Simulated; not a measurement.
Calculated with an electronic-structure code: CeCo₂B₂, settings compared

The input file (plane waves):

```yaml
crystal:
  lattice:
    - [0.0, 3.686821, 0.0]
    - [3.686821, 0.0, 0.0]
    - [1.84341, 1.84341, -4.552665]
  atoms:
    - { symbol: B, position: [0.377, 0.377, 0.246] }
    - { symbol: B, position: [0.623, 0.623, 0.754] }
    - { symbol: Ce, position: [0.0, 0.0, 0.0] }
    - { symbol: Co, position: [0.75, 0.25, 0.5] }
    - { symbol: Co, position: [0.25, 0.75, 0.5] }
  symmetry: { tolerance: 0.0003 }
kpoints:
  mp_grid: { grid: [5, 5, 5], shift: [0, 0, 0] }
magnetization:
  spin_polarized: false
scf:
  occupations: { method: fermi_dirac }
hamiltonian:
  pseudopotentials: { kind: paw }
  xc: pbesol
basis:
  ecutwfc: 420
output:
  forces: true
  stress: true
  eigenvalues: true
relax:
  max_steps: 40
  cell: {}
```

Launch command:

```bash
dft run input.yaml --threads 1 --pin off --max-ram 2560MiB --backend cpu --events-out ev --progress --plain --runs-dir out
```

Origin of the cell: a known structure type with other elements, at an estimated volume, so it need not be a known compound.

The smearing width isn't typed, so it takes its default of 0.1 eV.

Output of this run (shortened):

```
SCF iter   1: F=—  HF=-16978.202537 eV  Δρ=2.26e-2  dr2=3.02e-1
SCF iter   2: F=—  HF=-16978.187470 eV  Δρ=8.88e-3  dr2=5.76e-2
SCF iter   3: F=—  HF=-16978.183697 eV  Δρ=2.38e-3  dr2=4.75e-3
SCF iter   4: F=—  HF=-16978.183357 eV  Δρ=2.96e-4  dr2=4.03e-5
SCF iter   5: F=—  HF=-16978.183332 eV  Δρ=8.88e-5  dr2=4.21e-6
SCF iter   6: F=—  HF=-16978.183332 eV  Δρ=3.92e-5  dr2=9.87e-7
SCF iter   7: F=—  HF=-16978.183332 eV  Δρ=1.55e-5  dr2=1.68e-7
SCF iter   8: F=-16978.183332 eV  HF=-16978.183332 eV  Δρ=3.46e-6  dr2=8.94e-9
relax step   1: F+E_penalty+E_count = -16978.183332 eV  Δ(F+E_penalty+E_count) = +0.000e0 eV  max|allowed force component| = 1.216e0 eV/Å  Δτ_max = 0.0000 Å  P = -16.771 GPa  Ω = 61.883 Å³  ( […]
relax step   2: F+E_penalty+E_count = -16978.527046 eV  Δ(F+E_penalty+E_count) = -3.437e-1 eV  max|allowed force component| = 7.119e-1 eV/Å  Δτ_max = 0.0027 Å  P = +0.121 GPa  Ω = 55.912 Å³ […]
relax step   3: F+E_penalty+E_count = -16978.571746 eV  Δ(F+E_penalty+E_count) = -4.470e-2 eV  max|allowed force component| = 6.116e-1 eV/Å  Δτ_max = 0.0354 Å  P = -0.517 GPa  Ω = 56.322 Å³ […]
relax step   4: F+E_penalty+E_count = -16978.649143 eV  Δ(F+E_penalty+E_count) = -7.740e-2 eV  max|allowed force component| = 5.916e-1 eV/Å  Δτ_max = 0.0510 Å  P = -0.239 GPa  Ω = 56.757 Å³ […]
relax step   5: F+E_penalty+E_count = -16978.839170 eV  Δ(F+E_penalty+E_count) = -1.900e-1 eV  max|allowed force component| = 3.191e-1 eV/Å  Δτ_max = 0.1942 Å  P = +4.632 GPa  Ω = 57.904 Å³ […]
relax step   6: F+E_penalty+E_count = -16978.873309 eV  Δ(F+E_penalty+E_count) = -3.414e-2 eV  max|allowed force component| = 1.483e-1 eV/Å  Δτ_max = 0.0116 Å  P = -0.037 GPa  Ω = 59.538 Å³ […]
relax step   7: F+E_penalty+E_count = -16978.878574 eV  Δ(F+E_penalty+E_count) = -5.265e-3 eV  max|allowed force component| = 9.667e-3 eV/Å  Δτ_max = 0.0148 Å  P = -0.287 GPa  Ω = 59.476 Å³ […]
relax step   8: F+E_penalty+E_count = -16978.878821 eV  Δ(F+E_penalty+E_count) = -2.470e-4 eV  max|allowed force component| = 9.570e-4 eV/Å  Δτ_max = 0.0008 Å  P = +0.014 GPa  Ω = 59.416 Å³ […]
relax step   9: F+E_penalty+E_count = -16978.879469 eV  Δ(F+E_penalty+E_count) = -6.477e-4 eV  max|allowed force component| = 1.033e-3 eV/Å  Δτ_max = 0.0000 Å  P = +0.073 GPa  Ω = 59.416 Å³  stress off target by 2.57e-1 GPa […]
relax step  10: F+E_penalty+E_count = -16978.879498 eV  Δ(F+E_penalty+E_count) = -2.938e-5 eV  max|allowed force component| = 1.896e-4 eV/Å  Δτ_max = 0.0010 Å  P = +0.001 GPa  Ω = 59.469 Å³ […]
relax step  11: F+E_penalty+E_count = -16978.879593 eV  Δ(F+E_penalty+E_count) = -9.506e-5 eV  max|allowed force component| = 1.435e-4 eV/Å  Δτ_max = 0.0000 Å  P = +0.002 GPa  Ω = 59.469 Å³  stress off target by 1.74e-2 GPa […]
SCF 11 converged in 6 iterations: F = -16978.879593 eV  dr2 = 2.97e-12
basis re-selected at this cell: Δ(F+E_penalty+E_count) = -9.506e-5 eV, ΔP = +0.001 GPa vs the last step (what re-selecting the basis moved, of the pressure what is left beyond the Pulay corre […]
SCF converged after 6 iterations
Free energy (F): -16978.879593 eV
Harris-Foulkes:  -16978.879593 eV  (|F-HF|=3.64e-12)
Internal energy: -16978.732138 eV  (E = F + TS)
E sigma→0 (E₀):  -16978.805866 eV
Entropy (-TS):   -0.147455 eV (-29.491 meV/atom)
Fermi energy:    16.220232 eV
--- Per-component energies (eV) ---
  E_band       = -494.722044
  E_kinetic    = 1391.540749
  E_local      = -8265.261490  (includes V_loc(G=0)·N_el)
  E_nonlocal   = 880.101108
  E_hartree    = 3590.870094
  E_xc         = -608.855620
  E_vxc        = -742.421961  (∫ρ·V_xc dr)
  E_paw        = -8499.835798  (= ΣΔE_a)
  E_vpaw       = -940.420893  (= ΣTr[D̂ρ^β])
  E_aug_tail   = 0.000142  (compensation charges beyond the density's cutoff)
  E_ewald      = -5467.923879
  E_core_change = 0.632556  (= ΣΔE_core)
  E_smearing   = -0.147455  (= −TS)
  Σ components = -16978.879593   (vs F -16978.879593, Δ=0.00e0)
--- Forces (eV/Å), atoms counted from 1 ---
  atom   1  B      0.000000     0.000000     0.000143
  atom   2  B     -0.000000    -0.000000    -0.000143
  atom   3  Ce     0.000000    -0.000000     0.000000
  atom   4  Co    -0.000000    -0.000000    -0.000000
  atom   5  Co     0.000000     0.000000     0.000000
  max |Σ_I F_I| component: 2.77e-17 eV/Å
--- Stress (GPa, compression-positive) ---
       -0.005196      -0.000000       0.000000
        0.000000      -0.005196       0.000000
        0.000000       0.000000       0.017423
  P = ⅓ Tr σ = 0.0023 GPa (0.023 kbar)
--- Relaxed structure (9 steps of the walk, 9 accepted, 2 SCFs on fresh bases) ---
  F+E_penalty+E_count = -16978.879593 eV   max|allowed force component| = 1.435e-4 eV/Å   (the final SCF, on the basis selected at the relaxed cell)
  cell:  # Å, volume = 59.4686 Å³
    - [-5.324e-15, 3.521770, -1.933e-7]
    - [3.521770, -5.324e-15, -1.933e-7]
    - [1.760885, 1.760885, -4.794748]
  atoms:
    - { symbol: B, position: [0.346039, 0.346039, 0.307921] }
    - { symbol: B, position: [0.653961, 0.653961, 0.692079] }
    - { symbol: Ce, position: [1.524e-19, 1.524e-19, -3.048e-19] }
    - { symbol: Co, position: [0.75, 0.250000, 0.500000] }
    - { symbol: Co, position: [0.250000, 0.75, 0.500000] }
```

The same input was run again with these changes:

1. `scf.mixing.algorithm` default → msr1; `scf.mixing.beta` default → 0.1; `scf.occupations.method` fermi_dirac → cold; `scf.occupations.width` default → 0.15
2. `hamiltonian.dispersion` default → d3bj
3. `relax.f_tol` default → 0.02; `relax.max_displacement` default → 0.5
4. `total_charge` default → -6; `scf.max_iter` default → 100

```json
{"run": "base", "end": "converged", "SCF iterations": "75", "volume (Å³/atom)": "11.89", "max force component (eV/Å)": "0.000", "moment (μB)": "–", "ΔE(σ→0) (meV/atom)": "0"}
{"run": "1", "end": "converged", "SCF iterations": "108", "volume (Å³/atom)": "11.84", "max force component (eV/Å)": "0.000", "moment (μB)": "–", "ΔE(σ→0) (meV/atom)": "-0.91"}
{"run": "2", "end": "converged", "SCF iterations": "78", "volume (Å³/atom)": "11.49", "max force component (eV/Å)": "0.000", "moment (μB)": "–", "ΔE(σ→0) (meV/atom)": "–"}
{"run": "3", "end": "converged", "SCF iterations": "83", "volume (Å³/atom)": "11.89", "max force component (eV/Å)": "0.001", "moment (μB)": "–", "ΔE(σ→0) (meV/atom)": "0.01"}
{"run": "4", "end": "converged", "SCF iterations": "156", "volume (Å³/atom)": "4.90", "max force component (eV/Å)": "0.000", "moment (μB)": "–", "ΔE(σ→0) (meV/atom)": "–"}
```

Energies are compared only where functional, datasets, charge and starting cell are the same.

Not properties of the system: run 4 (a charge that the system can't hold).

Caveats of the base run: f shells without a U or exact exchange are poorly placed; no spin polarisation, so a magnetic state may lie lower; no spin-orbit coupling, though heavy elements are present; the k mesh is coarse if the cell is a metal; the relaxation held the start's symmetry, so the end may be a saddle point.

Run 4: charged cell with a uniform background, whose pressure depends on convention.

The base run took 33 s on 1 thread of Arm Neoverse V2, with other jobs on the host, peak memory 0.37 GiB, from the program's own first density.
